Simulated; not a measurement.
Input

```yaml
crystal:
  lattice:
    - [-2.1514617268, 2.1514617268, 2.1514617268]
    - [2.1514617268, -2.1514617268, 2.1514617268]
    - [2.1514617268, 2.1514617268, -2.1514617268]
  atoms:
    - { symbol: Yb, position: [0.0, 0.0, 0.0] }
hamiltonian:
  xc: revpbe
  pseudopotentials:
    kind: paw
    paw:
      Yb: "pseudopotentials/Yb.paw"
basis:
  ecutwfc: 420
  fft_grid_basis: typed
kpoints:
  mp_grid: { grid: [12, 12, 12], shift: [0, 0, 0] }
magnetization:
  spin_polarized: false
scf:
  occupations: { method: fermi_dirac, width: 0.1 }
  lower_state_search: "off"
output:
  stress: true
```

and its output:

```
Engine: dft, aarch64-unknown-linux-gnu
Pseudopotentials: kind: paw
Pseudopotential: Yb, paw, valence charge 24, recommended cutoff 420 eV (normal) 
Functional definition: revPBE
  parameter kappa = 1.245
  parameter beta = 0.06672455060314922
  exchange = pbe_x(kappa = kappa, mu = beta*pi^2/3)
  correlation = pbe_c(beta = beta)
Crystal: 1 atoms, lattice volume = 39.835 Å³
Basis set: ecut = 420 eV, 767 PW (Γ)
Bands: 16, of which v1, the nominal top of the filled ones, is band 12 counted from 1 (11 counted from 0)
Symmetry: 48 space group operations
Space group: Im-3m (ITA 229), of the structure as read, at distance tolerance 3.4e-5 Å
k-points: 72 of 1728
Non-local potential: Yb, projectors of the file, l = 0: 3, l = 1: 2, l = 2: 2, l = 3: 3
PAW form: soft (Blöchl's): semilocal exchange-correlation on the pseudo side does not see the compensation charge
PAW frozen core: Yb, regenerated for the run's functional, and the local potential with it (the file was generated under x = pbe(κ = 0.804, μ = 0.2195149727645171), c = pbe(β = 0.06672455060314922))
PAW one-centre angular grid: Yb, 590 points (default); XC on 64 Gauss nodes
Initial density: superposition of atomic densities (neutral atoms: chi_scale 0, normalization atom), corrected by the library's trained network
Initial wavefunctions: pseudopotential atomic-orbital guess
Functional: x = revpbe(κ = 1.245, μ = 0.2195149727645171), c = pbe(β = 0.06672455060314922)
SCF iter   1: F=—  HF=-13803.723694 eV  |F-HF|=—  |Δ(HF+E_count)|=         —  Δρ=7.33e-3  dr2=1.91e-2  ethr=1.77e-3  ⟨swp⟩=5.2  Hψ=5401  notcnv=0
SCF iter   2: F=—  HF=-13803.714355 eV  |F-HF|=—  |Δ(HF+E_count)|=   9.34e-3  Δρ=3.33e-3  dr2=4.10e-3  ethr=7.98e-5  ⟨swp⟩=1.9  Hψ=2479  notcnv=0
SCF iter   3: F=—  HF=-13803.712723 eV  |F-HF|=—  |Δ(HF+E_count)|=   1.63e-3  Δρ=1.71e-3  dr2=1.19e-3  ethr=1.71e-5  ⟨swp⟩=1.1  Hψ=1161  notcnv=0
SCF iter   4: F=—  HF=-13803.712450 eV  |F-HF|=—  |Δ(HF+E_count)|=   2.73e-4  Δρ=3.09e-4  dr2=2.58e-5  ethr=4.94e-6  ⟨swp⟩=2.9  Hψ=2056  notcnv=0
SCF iter   5: F=—  HF=-13803.712477 eV  |F-HF|=—  |Δ(HF+E_count)|=   2.74e-5  Δρ=1.21e-4  dr2=6.15e-6  ethr=1.07e-7  ⟨swp⟩=2.0  Hψ=1636  notcnv=0
SCF iter   6: F=—  HF=-13803.712481 eV  |F-HF|=—  |Δ(HF+E_count)|=   3.62e-6  Δρ=5.23e-5  dr2=1.54e-6  ethr=2.56e-8  ⟨swp⟩=2.0  Hψ=1740  notcnv=0
SCF iter   7: F=—  HF=-13803.712480 eV  |F-HF|=—  |Δ(HF+E_count)|=   1.50e-7  Δρ=8.23e-6  dr2=1.80e-8  ethr=4.17e-10  ⟨swp⟩=4.8  Hψ=5986  notcnv=0
SCF iter   8: F=-13803.712480 eV  HF=-13803.712480 eV  |F-HF|=1.15e-9  |Δ(HF+E_count)|=   3.28e-8  Δρ=3.28e-6  dr2=2.89e-9  ethr=7.50e-11  ⟨swp⟩=4.7  Hψ=4365  notcnv=0
SCF 1 converged in 8 iterations: F = -13803.712480 eV  dr2 = 2.89e-9
SCF converged after 8 iterations
Free energy (F): -13803.712480 eV
Harris-Foulkes:  -13803.712480 eV  (|F-HF|=1.15e-9)
Internal energy: -13803.625898 eV  (E = F + TS)
E sigma→0 (E₀):  -13803.669189 eV
Entropy (-TS):   -0.086582 eV (-86.582 meV/atom)
Fermi energy:    9.549687 eV
--- Per-component energies (eV) ---
  E_band       = -30.390328
  E_kinetic    = 351.731901
  E_local      = -6499.330422  (includes V_loc(G=0)·N_el)
  E_nonlocal   = 551.710786
  E_hartree    = 2825.807711
  E_xc         = -162.341476
  E_vxc        = -201.592619  (∫ρ·V_xc dr)
  E_paw        = -7363.658203  (= ΣΔE_a)
  E_vpaw       = 115.480045  (= ΣTr[D̂ρ^β])
  E_aug_tail   = 0.000003  (compensation charges beyond the density's cutoff)
  E_ewald      = -3507.442684
  E_core_change = -0.103513  (= ΣΔE_core)
  E_smearing   = -0.086582  (= −TS)
  E_closure    = -0.000000  (closes the sum)
  Σ components = -13803.712480   (vs F -13803.712480, Δ=0.00e0)
--- Stress (GPa, compression-positive) ---
       -1.144688      -0.000000      -0.000000
        0.000000      -1.144688      -0.000000
        0.000000       0.000000      -1.144688
  P = ⅓ Tr σ = -1.1447 GPa (-11.447 kbar)
```

Cost: the revPBE equation of state behind this needed 1.4 s of wall time on 2 threads (processor not recorded). The program was a development build.
